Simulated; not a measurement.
Input

```yaml
crystal:
  lattice:
    - [0.0, 2.0734381472, 2.0734381472]
    - [2.0734381472, 0.0, 2.0734381472]
    - [2.0734381472, 2.0734381472, 0.0]
  atoms:
    - { symbol: Ag, position: [0.0, 0.0, 0.0] }
hamiltonian:
  xc: pbe0
  pseudopotentials:
    kind: paw
    paw:
      Ag: "pseudopotentials/Ag.paw"
basis:
  ecutwfc: 420
  fft_grid_basis: typed
kpoints:
  mp_grid: { grid: [7, 7, 7], shift: [0, 0, 0] }
magnetization:
  spin_polarized: false
scf:
  occupations: { method: fermi_dirac, width: 0.1 }
```

and its output:

```
Engine: dft, x86_64-unknown-linux-gnu
Pseudopotentials: kind: paw
Pseudopotential: Ag, paw, valence charge 19, recommended cutoff 420 eV (normal) 
Functional definition: PBE0
  parameter a = 0.25
  parameter kappa = 0.804
  parameter beta = 0.06672455060314922
  exchange = (1 - a)*pbe_x(kappa = kappa, mu = beta*pi^2/3) + a*exact_x
  correlation = pbe_c(beta = beta)
Crystal: 1 atoms, lattice volume = 17.828 Å³
Basis set: ecut = 420 eV, 339 PW (Γ)
Bands: 14, of which v1, the nominal top of the filled ones, is band 10 counted from 1 (9 counted from 0)
Symmetry: 48 space group operations
Space group: Fm-3m (ITA 225), of the structure as read, at distance tolerance 2.6e-5 Å
k-points: 20 of 343
Non-local potential: Ag, projectors of the file, l = 0: 3, l = 1: 2, l = 2: 2, l = 3: 1
PAW form: soft (Blöchl's): semilocal exchange-correlation on the pseudo side does not see the compensation charge
PAW frozen core: Ag, regenerated for the run's functional, and the local potential with it (the file was generated under x = pbe(κ = 0.804, μ = 0.2195149727645171), c = pbe(β = 0.06672455060314922))
PAW one-centre angular grid: Ag, 590 points (default); XC on 64 Gauss nodes
Initial density: superposition of atomic densities (neutral atoms: chi_scale 0, normalization atom), corrected by the library's trained network
Initial wavefunctions: pseudopotential atomic-orbital guess
Functional: x = pbe(κ = 0.804, μ = 0.2195149727645171), c = pbe(β = 0.06672455060314922), warm-up for x = 0.75 pbe(κ = 0.804, μ = 0.2195149727645171) + 0.25 exact, c = pbe(β = 0.06672455060314922)
SCF iter   1: F=—  HF=-7590.604584 eV  |F-HF|=—  |Δ(HF+E_count)|=         —  Δρ=2.35e-3  dr2=6.37e-4  ethr=1.77e-3  ⟨swp⟩=7.2  Hψ=1168  notcnv=0
SCF iter   2: F=—  HF=-7590.604609 eV  |F-HF|=—  |Δ(HF+E_count)|=   2.44e-5  Δρ=1.00e-3  dr2=1.55e-4  ethr=3.35e-6  ⟨swp⟩=3.1  Hψ=665  notcnv=0  defer=1
iter 3 solved again at ethr=4.16e-8 eV; its pass at ethr=8.15e-7 eV (dr2=7.91e-6 eV) is discarded
SCF iter   3: F=—  HF=-7590.604581 eV  |F-HF|=—  |Δ(HF+E_count)|=   2.79e-5  Δρ=3.49e-4  dr2=7.92e-6  ethr=4.16e-8  ⟨swp⟩=2.0  Hψ=1040  notcnv=0
SCF iter   4: F=—  HF=-7590.604597 eV  |F-HF|=—  |Δ(HF+E_count)|=   1.65e-5  Δρ=2.52e-5  dr2=4.48e-8  ethr=4.16e-8  ⟨swp⟩=3.0  Hψ=529  notcnv=0
SCF iter   5: F=-7590.604598 eV  HF=-7590.604598 eV  |F-HF|=4.73e-10  |Δ(HF+E_count)|=   7.28e-8  Δρ=2.40e-6  dr2=2.23e-10  ethr=2.36e-10  ⟨swp⟩=3.0  Hψ=608  notcnv=0
SCF 1 converged in 5 iterations: F = -7590.604598 eV  dr2 = 2.23e-10
Initial density: handed on by an earlier stage of this run
Initial wavefunctions: those handed on with the density
Functional: x = 0.75 pbe(κ = 0.804, μ = 0.2195149727645171) + 0.25 exact, c = pbe(β = 0.06672455060314922)
Frozen-core exchange: fock
iter 1 solved again at ethr=1.75e-4 eV; its pass at ethr=1.00e-1 eV (dr2=3.32e-2 eV) is discarded
SCF iter   1: F=—  HF=-7593.254178 eV  |F-HF|=—  |Δ(HF+E_count)|=         —  Δρ=1.36e-2  dr2=3.66e-2  ethr=1.75e-4  ⟨swp⟩=3.4  Hψ=1166  notcnv=0
SCF iter   2: F=—  HF=-7593.243922 eV  |F-HF|=—  |Δ(HF+E_count)|=   1.03e-2  Δρ=5.77e-3  dr2=3.57e-3  ethr=1.75e-4  ⟨swp⟩=3.0  Hψ=667  notcnv=0
SCF iter   3: F=—  HF=-7593.242708 eV  |F-HF|=—  |Δ(HF+E_count)|=   1.21e-3  Δρ=1.67e-3  dr2=1.31e-3  ethr=1.44e-5  ⟨swp⟩=3.0  Hψ=581  notcnv=0
SCF iter   4: F=—  HF=-7593.242581 eV  |F-HF|=—  |Δ(HF+E_count)|=   1.27e-4  Δρ=1.20e-4  dr2=1.05e-3  ethr=1.17e-6  ⟨swp⟩=2.0  Hψ=475  notcnv=0
SCF iter   5: F=—  HF=-7593.248298 eV  |F-HF|=—  |Δ(HF+E_count)|=   5.72e-3  Δρ=1.77e-3  dr2=6.40e-4  ethr=6.69e-9  ⟨swp⟩=4.2  Hψ=1004  notcnv=0
SCF iter   6: F=—  HF=-7593.248098 eV  |F-HF|=—  |Δ(HF+E_count)|=   2.00e-4  Δρ=6.84e-5  dr2=2.20e-5  ethr=6.69e-9  ⟨swp⟩=4.0  Hψ=877  notcnv=0
SCF iter   7: F=—  HF=-7593.248202 eV  |F-HF|=—  |Δ(HF+E_count)|=   1.03e-4  Δρ=2.49e-4  dr2=1.25e-5  ethr=4.71e-9  ⟨swp⟩=3.1  Hψ=708  notcnv=0
SCF iter   8: F=-7593.248198 eV  HF=-7593.248198 eV  |F-HF|=5.34e-9  |Δ(HF+E_count)|=   3.93e-6  Δρ=5.90e-6  dr2=3.62e-7  ethr=4.71e-9  ⟨swp⟩=3.6  Hψ=692  notcnv=0
SCF 2 stopped early in 8 iterations: F = -7593.248198 eV  dr2 = 3.62e-7
hybrid outer 1: dexx = +6.587e-3 eV, tail = 1.44e-5 eV
Frozen-core exchange: fock
SCF iter   1: F=—  HF=-7593.248230 eV  |F-HF|=—  |Δ(HF+E_count)|=         —  Δρ=1.34e-4  dr2=6.04e-6  ethr=3.78e-7  ⟨swp⟩=3.2  Hψ=713  notcnv=0
iter 2 solved again at ethr=4.24e-11 eV; its pass at ethr=1.53e-8 eV (dr2=8.05e-9 eV) is discarded
SCF iter   2: F=—  HF=-7593.248229 eV  |F-HF|=—  |Δ(HF+E_count)|=   9.81e-7  Δρ=1.52e-5  dr2=3.31e-6  ethr=4.24e-11  ⟨swp⟩=3.0  Hψ=1159  notcnv=0
SCF iter   3: F=—  HF=-7593.248339 eV  |F-HF|=—  |Δ(HF+E_count)|=   1.09e-4  Δρ=5.25e-5  dr2=5.13e-7  ethr=4.24e-11  ⟨swp⟩=4.0  Hψ=826  notcnv=0
SCF iter   4: F=-7593.248339 eV  HF=-7593.248339 eV  |F-HF|=2.46e-11  |Δ(HF+E_count)|=   1.64e-7  Δρ=1.71e-6  dr2=1.35e-8  ethr=4.24e-11  ⟨swp⟩=4.0  Hψ=783  notcnv=0
SCF 3 converged in 4 iterations: F = -7593.248339 eV  dr2 = 1.35e-8
hybrid outer 2: dexx = +3.218e-7 eV, tail = 4.11e-8 eV, Δε = 2.29e-3 eV (about 1.23e-4 eV left of the loop's levels)
hybrid SCF converged: 2 outer / 12 inner (+5 warm-up), last move |dexx| = 3.22e-7 eV, tail = 4.11e-8 eV
Stability not checked: this state was not tested for a lower state beside it, because the functional holds exact exchange (a hybrid, or Hartree-Fock), whose exchange loop this test does not read (fock_operator; see scf.lower_state_search)
Free energy (F): -7593.248339 eV
Frozen-core exchange: fock
Harris-Foulkes:  -7593.248339 eV  (|F-HF|=2.46e-11)
Internal energy: -7593.245634 eV  (E = F + TS)
E sigma→0 (E₀):  -7593.246986 eV
Entropy (-TS):   -0.002705 eV (-2.705 meV/atom)
Fermi energy:    16.818647 eV
--- Per-component energies (eV) ---
  E_band       = -306.768450
  E_kinetic    = 528.524488
  E_local      = -2269.485860  (includes V_loc(G=0)·N_el)
  E_nonlocal   = 81.174770
  E_hartree    = 1031.317473
  E_xc         = -142.372710
  E_vxc        = -180.696159  (∫ρ·V_xc dr)
  E_exx        = -87.697050  (= α·E_x^exact, valence–valence)
  E_paw        = -3860.469752  (= ΣΔE_a)
  E_vpaw       = -353.526288  (= ΣTr[D̂ρ^β])
  E_aug_tail   = 0.000330  (compensation charges beyond the density's cutoff)
  E_ewald      = -2873.652182
  E_core_change = -0.585141  (= ΣΔE_core)
  E_smearing   = -0.002705  (= −TS)
  E_closure    = -0.000000  (closes the sum)
  Σ components = -7593.248339   (vs F -7593.248339, Δ=0.00e0)
--- Band table (eV; the first three rows and the last of 20) ---
  k-point 0: bands = ["-81.1004", "-43.1639", "-43.1639", "-43.1639", "7.4343", "9.8419", "9.8419", "9.8419", "10.8397", "10.8397", "33.2219", "36.7914"]
  k-point 1: bands = ["-81.0972", "-43.1935", "-43.1687", "-43.1687", "8.0958", "9.7804", "9.9893", "9.9893", "10.8134", "10.8134", "32.2887", "34.1930"]
  k-point 2: bands = ["-81.0907", "-43.2625", "-43.1802", "-43.1802", "8.6452", "10.0058", "10.0058", "11.1218", "11.1231", "11.1231", "26.9481", "33.5285"]
  k-point 19: bands = ["-81.0795", "-43.2809", "-43.2711", "-43.2223", "8.9812", "9.3884", "9.9972", "10.9209", "11.7899", "21.8304", "22.4624", "24.5103"]
  guard bands above this table: 2 of the run's 14 bands. The solve was not asked for them (output.publish_guard_bands: true or output.eigenvalues: true publishes all)
```

Time and hardware: the run behind this took 1.9 s of wall time on 4 threads (processor not recorded). The program was a development build.
